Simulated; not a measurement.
**YbZn (CsCl type): equation of state**

One table from this session's results is given with a row withheld; the runs are named, their logs left out.

Computed with an electronic-structure code (DFT PBE, scalar-relativistic, plane waves, PAW, unless a step's input says otherwise).

1 further run of the same task is left out (it didn't finish).

## The system as given

The structure is cubic, space group Pm-3m (No. 221). The conventional cell has a = 3.587 Å, b = 3.587 Å, c = 3.587 Å, α = 90.00°, β = 90.00°, γ = 90.00°. Yb (site symmetry m-3m) has 8 Zn at 3.11 Å as nearest neighbours. Around Zn (site symmetry m-3m) lie 8 Yb at 3.11 Å.

Structure file:

```xyz
2
Lattice="3.5874 0.0000 0.0000 0.0000 3.5874 0.0000 0.0000 0.0000 3.5874" Properties=species:S:1:pos:R:3 pbc="T T T"
Yb    0.0000    0.0000    0.0000
Zn    1.7937    1.7937    1.7937
```

An earlier run at PBE left this cell at 23.085 Å³/atom and 0.02 GPa (10×10×10 mesh).

Volume factors to run: 0.980, 1.020, 0.960, 1.040, 1.070, 1.100, 0.945.

The first run:

input.yaml

```yaml
crystal:
  lattice:
    - [3.5633628776, 0.0, 0.0]
    - [0.0, 3.5633628776, 0.0]
    - [0.0, 0.0, 3.5633628776]
  atoms:
    - { symbol: Yb, position: [0.0, 0.0, 0.0] }
    - { symbol: Zn, position: [0.5, 0.5, 0.5] }
basis:
  ecutwfc: 420
  ecutrho_ratio: 4
kpoints:
  mp_grid: { grid: [10, 10, 10] }
hamiltonian:
  xc: pbe
scf:
  occupations: { method: gaussian, width: 0.05 }
output:
  forces: true
  stress: true
  eigenvalues: true
```

Run with:

```sh
dft run input.yaml --threads 2 --pin off --max-ram 2662MiB --backend cpu --events-out ev --progress --plain --runs-dir out
```

Steps of the session up to this table: At 0.980 of the relaxed volume; At 1.020 of the relaxed volume; Scaling the volume by 0.960; Scaling the volume by 1.040; At 1.070 of the relaxed volume; At 1.100 of the relaxed volume; At 0.945 of the relaxed volume.

One table of the session follows, with a row left open; its other results are not shown here.

It belongs to the step «The fit». 

| volume (Å³/atom) | energy (meV/atom) | pressure (GPa) |
| --- | --- | --- |
| 21.815 | 10.41 | 2.78 |
| 22.161 | 5.34 | 1.94 |
| 22.623 | 1.28 | 0.92 |
| 23.085 | 0.00 | 0.02 |
| 23.546 | 1.18 | -0.78 |
| 24.008 | ? | ? |
| 24.701 | 13.15 | -2.42 |
| 25.393 | 25.35 | -3.19 |

Q: Estimate the row for volume (Å³/atom) = 24.008 from the others.

Worked estimate for «energy (meV/atom)». A straight line through the neighbours (23.546, 1.18) and (24.701, 13.15) gives 1.18 + (13.15 − 1.18) × (24.008 − 23.546) / (24.701 − 23.546) = 5.97; a parabola fitted to 4 rows on both sides gives 4.66.

As computed: energy (meV/atom): 4.55; pressure (GPa): -1.50. In «energy (meV/atom)» the line misses by +1.42 and the parabola by +0.11.

Time and hardware: 8 of the runs behind this (PBE single point; inputs of 2 atoms) took 1.9 to 12 s of wall time each (median 2.6 s), on 2 threads of Arm Neoverse V1. The hosts were shared, so the times are rough. The program was a development build.
